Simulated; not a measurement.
**One crystal, many levels of theory: AlGaAs2 (zincblende [001] superlattice) (P-4m2)**

Aim: the gap of AlGaAs2 (zincblende [001] superlattice) (P-4m2) at several levels of theory on one structure, with the time that each takes.

Method: density functionals, hybrids and G0W0, plane waves, PAW.

The structure was built from a prototype and need not be the compound's stable phase.

### 1. Starting point

It takes space group P-4m2 (No. 115, tetragonal). The conventional cell has a = 4.012 Å, b = 4.012 Å, c = 11.308 Å, α = 90.00°, β = 90.00°, γ = 90.00°. Nearest to Ga lie 4 As at 2.45 Å. As has 4 Ga at 2.45 Å nearest. As has 2 Al at 2.45 Å and 2 Ga at 2.45 Å nearest. Nearest to Al lie 4 As at 2.45 to 2.46 Å. Nearest to As lie 4 Al at 2.46 Å. It derives from GaAs. Farther neighbours are not listed.

The structure was relaxed with PBEsol. The runs that relaxed it are not among those shown. The default PAW set here is soft_2. Its files were made with PBE.

### 2. PBEsol on the 6×6×2 mesh

Levels along a band path and on the mesh show where this functional puts the band edges.

This step: DFT, PBEsol, plane waves, PAW.

The input, input.yaml:

```yaml
crystal:
  lattice:
    - [4.0120320543, 0.0, 0.0]
    - [0.0, 4.0121092256, 0.0]
    - [0.0, 0.0, 11.3078709731]
  atoms:
    - { symbol: Ga, position: [0.0, 0.0, 0.0626570106] }
    - { symbol: As, position: [0.5, 0.0, 0.1872739723] }
    - { symbol: Ga, position: [0.5, 0.5, 0.3118804837] }
    - { symbol: As, position: [0.0, 0.5, 0.4369493004] }
    - { symbol: Al, position: [0.0, 0.0, 0.5619231125] }
    - { symbol: As, position: [0.5, 0.0, 0.6872612803] }
    - { symbol: Al, position: [0.5, 0.5, 0.8125963987] }
    - { symbol: As, position: [0.0, 0.5, 0.9375759023] }
kpoints:
  mp_grid: { grid: [6, 6, 2] }
  band_path:
    path:
      - [[0.0, 0.0, 0.0], [0.5, 0.0, 0.0], [0.5, 0.5, 0.0], [0.0, 0.5, 0.0], [0.0, 0.0, 0.0], [0.0, 0.0, 0.5], [0.5, 0.0, 0.5], [0.5, 0.5, 0.5], [0.0, 0.5, 0.5], [0.0, 0.0, 0.5]]
      - [[0.5, 0.0, 0.0], [0.5, 0.0, 0.5]]
      - [[0.0, 0.5, 0.0], [0.0, 0.5, 0.5]]
      - [[0.5, 0.5, 0.0], [0.5, 0.5, 0.5]]
    npoints: 10
hamiltonian:
  xc: pbesol
scf:
  occupations: { method: fermi_dirac, width: 0.02 }
  n_extra_bands: 6
output:
  eigenvalues: true
  forces: true
  stress: true
  write_density: true
  write_potential: true
  elf: true
  volumetric_format: npy
```

Command:

```console
> dft run input.yaml --threads 3 --pin off --max-ram 92160MiB --backend cuda --events-out ev --progress --plain --runs-dir out --devices 1 --max-vram 13GiB  # rebuilt from the run's record
```

Numbers of over 12 decimals in the logs are rounded to 6 here.

Log:

```text
Warning: 4 symmetry operations that the atoms keep within the bar at which the run's group was sought (crystal.symmetry.tolerance 1.0e-5, or twice it) were not taken beside the 4 unitary ones that the detection took (of a slab, those that keep its plane). If the more symmetric cell is meant, write the vectors of crystal.lattice to more decimals, or, with the positions in fractional coordinates, give it by lengths and [...]
scf.n_extra_bands = 6 over 46 filled bands (N_el = 92.0): the run solves 52 bands
GPUs: using 1 of 1 available (devices: 1).
Engine: dft, x86_64-unknown-linux-gnu
Pseudopotentials: kind: paw
Pseudopotential: Ga, paw, valence charge 13, recommended cutoff 420 eV (normal), Ga.paw
Pseudopotential: As, paw, valence charge 15, recommended cutoff 420 eV (normal), As.paw
Pseudopotential: Al, paw, valence charge 3, recommended cutoff 420 eV (normal), Al.paw
Functional definition: PBEsol
  exchange = pbesol_x
  correlation = pbesol_c
device memory: the entry about to start is reckoned to put 3.5 GiB on a device that reports 52.8 GiB free (of which the cap on the GPU budget leaves the run 13.0 GiB)
GPU FFT provider: cuFFT
GPU libraries: cuBLAS 13.8.2, cuFFT 12.4.0, cuSOLVER 12.3.4
Crystal: 8 atoms, lattice volume = 182.020 Å³
Basis set: ecut = 420 eV, 3549 PW (Γ), exchange–correlation on 54×54×160 points (8 copies of the dense FFT grid, shifted against one another)
Bands: 52, of which v1, the nominal top of the filled ones, is band 46 counted from 1 (45 counted from 0)
Symmetry: 4 space group operations
Space group: Pmm2 (ITA 25), of the structure as read, at distance tolerance 5.7e-5 Å
k-points: 32 of 72
Non-local potential: Ga, projectors of the file, l = 0: 2, l = 1: 2, l = 2: 3, l = 3: 1
Non-local potential: As, projectors of the file, l = 0: 2, l = 1: 2, l = 2: 3, l = 3: 1
Non-local potential: Al, projectors of the file, l = 0: 2, l = 1: 2, l = 2: 1
PAW form: soft (Blöchl's): semilocal exchange-correlation on the pseudo side does not see the compensation charge
PAW frozen core: Ga, regenerated for the run's functional, and the local potential with it (the file was generated under x = pbe(κ = 0.804, μ = 0.219515), c = pbe(β = 0.066725))
PAW frozen core: As, regenerated for the run's functional, and the local potential with it (the file was generated under x = pbe(κ = 0.804, μ = 0.219515), c = pbe(β = 0.066725))
PAW frozen core: Al, regenerated for the run's functional, and the local potential with it (the file was generated under x = pbe(κ = 0.804, μ = 0.219515), c = pbe(β = 0.066725))
PAW one-centre angular grid: Ga, 590 points (default); XC on 64 Gauss nodes
PAW one-centre angular grid: As, 590 points (default); XC on 64 Gauss nodes
PAW one-centre angular grid: Al, 110 points (default); XC on 64 Gauss nodes
Initial density: superposition of atomic densities (neutral atoms: chi_scale 0, normalization atom), corrected by the library's trained network
Initial wavefunctions: pseudopotential atomic-orbital guess
GPU buffer pool allocated for 58320 grid points (all kernels)
GPU transforms: local potential and band sums: pruned to the plane-wave sphere, on 27×27×75
Functional: x = pbesol(κ = 0.804, μ = 0.123457), c = pbesol(β = 0.046)
SCF iter   1: F=—  HF=-27790.571308 eV  |F-HF|=—  |Δ(HF+E_count)|=         —  Δρ=2.88e-3  dr2=2.74e-2  ethr=1.77e-3  ⟨swp⟩=6.6  Hψ=6279  notcnv=0
preconditioner: auto → Resta (q_TF=auto, 2.435 Å⁻¹)  ε∞=3.9  [insulator: Δε(μ)=1.054 eV  Ē_g=11.720 eV  σ=0.020 eV  W_gap=1.00  n_scr=48 (ndim 8)  ℏωp=19.8 eV  f_vac=0.039  D(μ)=0.00/eV (n_scr^D=0)  ε∞_Penn≈3.9]
SCF iter   2: F=—  HF=-27790.561760 eV  |F-HF|=—  |Δ(HF+E_count)|=   9.55e-3  Δρ=1.61e-3  dr2=7.66e-3  ethr=2.98e-5  ⟨swp⟩=3.2  Hψ=3562  notcnv=0  defer=57
SCF iter   3: F=—  HF=-27790.560890 eV  |F-HF|=—  |Δ(HF+E_count)|=   8.70e-4  Δρ=5.49e-4  dr2=1.03e-3  ethr=8.33e-6  ⟨swp⟩=2.0  Hψ=2539  notcnv=0  defer=57
SCF iter   4: F=—  HF=-27790.561023 eV  |F-HF|=—  |Δ(HF+E_count)|=   1.33e-4  Δρ=2.21e-4  dr2=1.38e-4  ethr=1.12e-6  ⟨swp⟩=2.0  Hψ=2439  notcnv=0  defer=57
SCF iter   5: F=—  HF=-27790.560756 eV  |F-HF|=—  |Δ(HF+E_count)|=   2.67e-4  Δρ=1.21e-4  dr2=2.23e-5  ethr=1.50e-7  ⟨swp⟩=2.0  Hψ=2438  notcnv=0  defer=57
SCF iter   6: F=—  HF=-27790.561194 eV  |F-HF|=—  |Δ(HF+E_count)|=   4.38e-4  Δρ=2.36e-5  dr2=9.39e-7  ethr=2.42e-8  ⟨swp⟩=2.0  Hψ=2439  notcnv=0  defer=57
SCF iter   7: F=—  HF=-27790.561196 eV  |F-HF|=—  |Δ(HF+E_count)|=   1.27e-6  Δρ=5.76e-6  dr2=6.98e-8  ethr=1.09e-10  ⟨swp⟩=10.8  Hψ=12203  notcnv=0
SCF iter   8: F=-27790.561196 eV  HF=-27790.561196 eV  |F-HF|=2.43e-9  |Δ(HF+E_count)|=   5.36e-8  Δρ=2.05e-6  dr2=6.88e-9  ethr=7.59e-11  ⟨swp⟩=8.0  Hψ=13666  notcnv=0
SCF 1 converged in 8 iterations: F = -27790.561196 eV  dr2 = 6.88e-9
[...]
device memory: the entry about to start is reckoned to put 3.0 GiB on a device that reports 52.9 GiB free (of which the cap on the GPU budget leaves the run 13.0 GiB)
NSCF: frozen V_eff on 124 k-points
SCF converged after 8 iterations
Free energy (F): -27790.561196 eV
Harris-Foulkes:  -27790.561196 eV  (|F-HF|=2.43e-9)
Internal energy: -27790.561196 eV  (E = F + TS)
E sigma→0 (E₀):  -27790.561196 eV
Fermi energy:    7.644878 eV
--- Per-component energies (eV) ---
  E_band       = -1188.107501
  E_kinetic    = 691.773902
  E_local      = -13454.558953  (includes V_loc(G=0)·N_el)
  E_nonlocal   = -1799.576239
  E_hartree    = 6887.016943
  E_xc         = -530.177895
  E_vxc        = -491.194462  (∫ρ·V_xc dr)
  E_paw        = -11982.379078  (= ΣΔE_a)
  E_vpaw       = 91.416464  (= ΣTr[D̂ρ^β])
  E_aug_tail   = -0.000252  (compensation charges beyond the density's cutoff)
  E_ewald      = -7608.289572
  E_core_change = 5.629948  (= ΣΔE_core)
  E_smearing   = -0.000000  (= −TS)
  E_closure    = -0.000000  (closes the sum)
  Σ components = -27790.561196   (vs F -27790.561196, Δ=0.00e0)
--- Forces (eV/Å), atoms counted from 1 ---
  atom   1  Ga     0.00000000    -0.00000000     0.00033079
  atom   2  As     0.00000000     0.00000000    -0.00062657
  atom   3  Ga     0.00000000    -0.00000000    -0.00089617
  atom   4  As     0.00000000    -0.00000000    -0.00113798
  atom   5  Al    -0.00000000     0.00000000    -0.00082181
  atom   6  As    -0.00000000    -0.00000000    -0.00001788
  atom   7  Al    -0.00000000    -0.00000000     0.00120380
  atom   8  As    -0.00000000    -0.00000000     0.00196577
  max |Σ_I F_I| component: 4.01e-8 eV/Å
--- Stress (GPa, compression-positive) ---
       -0.002749       0.000000      -0.000000
        0.000000      -0.005145      -0.000000
       -0.000000      -0.000000      -0.005282
  P = ⅓ Tr σ = -0.0044 GPa (-0.044 kbar)
--- Band table (eV; the first three rows and the last of 32) ---
  k-point 0: bands = [... 42 lower, 5.5777, 7.0991, 7.0992, 7.1007, 8.1678, 8.4304, 8.8958, 9.3795, ... 2 higher]
  k-point 1: bands = [... 42 lower, 6.3896, 6.3897, 6.6369, 6.6370, 8.4808, 8.7988, 9.3137, 9.3709, ... 2 higher]
  k-point 2: bands = [... 42 lower, 5.6760, 5.6951, 6.5137, 7.0100, 8.8167, 9.2986, 9.7720, 9.9837, ... 2 higher]
  k-point 31: bands = [... 42 lower, 4.2591, 4.2942, 4.3167, 4.3394, 9.2681, 9.4978, 9.5921, 9.8224, ... 2 higher]
```

Wall time 9.7 s (1 × NVIDIA H100 80GB HBM3 (shared by 6 runs) with 3 threads of AMD EPYC 7R13 (Zen 3), shared host); peak memory 1.1 GiB; 12 s of CPU time.

In the SCF lines HF is the Harris–Foulkes energy and dr2 the Hartree energy of the density residual, in eV; the loop may stop once dr2 is under the threshold and the program's other checks hold. Hψ counts applications of the Hamiltonian.

This step gave:

```
pressure             : -0.004392 GPa
filled bands         : 46
gap                  : 1.067 eV
valence top at       : Γ
conduction bottom at : Γ
least direct gap     : 1.067 eV
```

Over mesh and path the gap is 1.067 eV, direct, at k = Γ. The program's warnings for this run: near symmetry operations not taken.

### 3. PBEsol+SOC on the 6×6×2 mesh

This run has two-component orbitals with spin-orbit coupling.

This step: DFT, PBEsol with spin-orbit coupling, plane waves, PAW.

input.yaml, the sections that differ from step 2:

```yaml
kpoints:
  mp_grid: { grid: [6, 6, 2] }
  band_path:
    path:
      - [0.0, 0.0, 0.0]
      - [0.5, 0.0, 0.0]
      - [0.5, 0.5, 0.0]
      - [0.0, 0.5, 0.0]
      - [0.0, 0.0, 0.5]
      - [0.5, 0.0, 0.5]
      - [0.5, 0.5, 0.5]
      - [0.0, 0.5, 0.5]
    npoints: 1
scf:
  occupations: { method: fermi_dirac, width: 0.02 }
  n_extra_bands: 12
magnetization:
  noncollinear: true
  spin_orbit: true
output:
  eigenvalues: true
  forces: true
  stress: true
# crystal, hamiltonian: as in step 2
```

Log:

```text
[...]
GPUs: using 1 of 1 available (devices: 1).
[...]
non-collinear run that drives no moment, with spin-orbit: no starting moment large enough to seed its density (crystal.atoms[].spin), no starting occupations that ask for one, no magnetisation constraint and no magnetic field, so the semilocal B_xc is pinned to zero
[...]
GPU FFT provider: cuFFT
GPU libraries: cuBLAS 13.8.2, cuFFT 12.4.0, cuSOLVER 12.3.4
Crystal: 8 atoms, lattice volume = 182.020 Å³
Basis set: ecut = 420 eV, 3549 PW (Γ), exchange–correlation on 54×54×160 points (8 copies of the dense FFT grid, shifted against one another)
Bands: 104, of which v1, the nominal top of the filled ones, is band 92 counted from 1 (91 counted from 0)
Symmetry: 4 space group operations + 4 with time reversal
[...]
k-points: 32 of 72
[...]
atom   4  As    -0.00000000     0.00000000    -0.00162847
  atom   5  Al    -0.00000000     0.00000000    -0.00086539
  atom   6  As     0.00000000    -0.00000000    -0.00001768
  atom   7  Al     0.00000000     0.00000000     0.00124630
  atom   8  As     0.00000000    -0.00000000     0.00245550
  max |Σ_I F_I| component: 1.21e-8 eV/Å
--- Stress (GPa, compression-positive) ---
       -0.008455       0.000000      -0.000000
        0.000000      -0.010849       0.000000
       -0.000000       0.000000      -0.010087
  P = ⅓ Tr σ = -0.0098 GPa (-0.098 kbar)
--- Band table (eV; the first three rows and the last of 32) ---
  k-point 0: bands = [... 88 lower, 7.2033, 7.2033, 7.2043, 7.2043, 8.1693, 8.1693, 8.4303, 8.4303, ... 8 higher]
  k-point 1: bands = [... 88 lower, 6.5579, 6.5579, 6.7234, 6.7234, 8.4805, 8.4805, 8.7987, 8.7987, ... 8 higher]
  k-point 2: bands = [... 88 lower, 6.4739, 6.5217, 7.0241, 7.0291, 8.8124, 8.8203, 9.2905, 9.3074, ... 8 higher]
  k-point 31: bands = [... 88 lower, 4.3250, 4.3250, 4.3567, 4.3567, 9.2661, 9.2661, 9.4959, 9.4959, ... 8 higher]
[key lines of the parts left out:]
SCF converged after 9 iterations
Magnetization: |M| = 0.0000 μB,  M = (+0.0000, +0.0000, +0.0000) μB
Free energy (F): -27791.200390 eV
Fermi energy:    7.693478 eV
```

Run time: 9.5 s. Hardware: 1 × NVIDIA H100 80GB HBM3 (shared by 6 runs) with 3 threads; peak memory 1.1 GiB; 12 s of CPU time.

Numbers from this step:

* pressure: -0.009797 GPa
* gap: 0.9651 eV
* valence top at: Γ
* conduction bottom at: Γ
* least direct gap: 0.9651 eV

Over mesh and listed points the gap is 0.965 eV, direct, at k = Γ. PBEsol+SOC against PBEsol: 0.965 − 1.067 = −0.102 eV, with the same mesh, set of files (read in its fully relativistic form for the spin-orbit run) and cutoff, and both edges at the same k points. The spin-orbit run sees mesh and listed points alone, so its gap is an upper bound: the coupling can move an edge off these points, the more so as this crystal has no centre of inversion, and the change over the zone, its sign included where it is small, is not known. The program's warnings for this run: near symmetry operations not taken.

### 4. HSE06 on the 4×4×2 mesh

HSE06 mixes in a quarter of exact exchange at short range.

This step: DFT, HSE06, plane waves, PAW.

Changes to input.yaml since step 3:

```diff
@@ -15,3 +15,3 @@
 kpoints:
-  mp_grid: { grid: [6, 6, 2] }
+  mp_grid: { grid: [4, 4, 2] }
   band_path:
@@ -28,12 +28,7 @@
 hamiltonian:
-  xc: pbesol
+  xc: hse06
 scf:
-  occupations: { method: fermi_dirac, width: 0.02 }
-  n_extra_bands: 12
-magnetization:
-  noncollinear: true
-  spin_orbit: true
+  occupations: { method: fixed }
+  n_extra_bands: 6
 output:
   eigenvalues: true
-  forces: true
-  stress: true
```

Log:

```text
[...]
GPUs: using 1 of 1 available (devices: 1).
[...]
davidson cushion auto → on  (no smearing: the cushion is to keep the highest requested band from converging to the state above it; pin scf.eigensolver.cushion to override)
[...]
GPU FFT provider: cuFFT
GPU libraries: cuBLAS 13.8.2, cuFFT 12.4.0, cuSOLVER 12.3.4
Crystal: 8 atoms, lattice volume = 182.020 Å³
Basis set: ecut = 420 eV, 3549 PW (Γ)
[...]
Fermi energy:    6.810949 eV
[...]
--- Band table (eV; the first three rows and the last of 18) ---
  k-point 0: bands = [... 42 lower, 5.1479, 6.7865, 6.7866, 6.8109, 8.7911, 8.8998, 9.3633, 9.8464, ... 2 higher]
  k-point 1: bands = [... 42 lower, 6.0309, 6.0310, 6.3035, 6.3037, 8.9189, 9.2320, 9.8482, 9.8773, ... 2 higher]
  k-point 2: bands = [... 42 lower, 5.3873, 5.4083, 5.5679, 6.5449, 9.5372, 10.0230, 10.2133, 10.7124, ... 2 higher]
  k-point 17: bands = [... 42 lower, 3.7643, 3.7872, 3.8142, 3.8255, 9.7243, 9.9615, 10.0535, 10.2909, ... 2 higher]
[key lines of the parts left out:]
Free energy (F): -28075.686419 eV
```

Elapsed: 45 s, on 1 × NVIDIA H100 80GB HBM3 (shared by 6 runs) with 3 threads; peak memory 1.5 GiB.

This step gave:

```
gap                     : 1.980 eV
valence top at          : Γ
conduction bottom at    : Γ
least direct gap        : 1.980 eV
exact-exchange fraction : 0.25
```

Over mesh and listed points the gap is 1.980 eV, direct, at k = Γ. HSE06 against PBEsol: 1.980 − 1.067 = +0.913 eV. The runs also differ in mesh (6×6×2 and 4×4×2), so how much of this comes from the functional alone is not known. The program's warnings for this run: near symmetry operations not taken.

(Continued in part 2 of 2.)

[Paths, hosts, dates, memory and timing lines, banners, echoed tables and standing remarks are left out of the program output.]

[Logs are printed without paths, hosts, clocks, repeated set-up lines and the standing remarks that a program may print on its own settings, such as how far it seeks lower states.]

[Runs of the session that timed out or met a known fault of the program may be left out.]

[Cells called generated may have been cut or substituted from an entry of the Crystallography Open Database or the Materials Project.]

[Hosts, paths, dates, database ids (printed as entryN), source tags and the programs' standing remarks are cut or masked in the printed files.]

[Where an RPA ε∞ is given, it is that of the G0W0 mesh and is not shown converged in it. Names of k-points follow the symmetry that the program found, which can be lower than the space group named. Band edges on a path are those of the sampled points; other points can move an edge, and change direct to indirect where valleys lie close.]

[Hybrid gaps are those of their k-mesh and are not shown converged in it.]
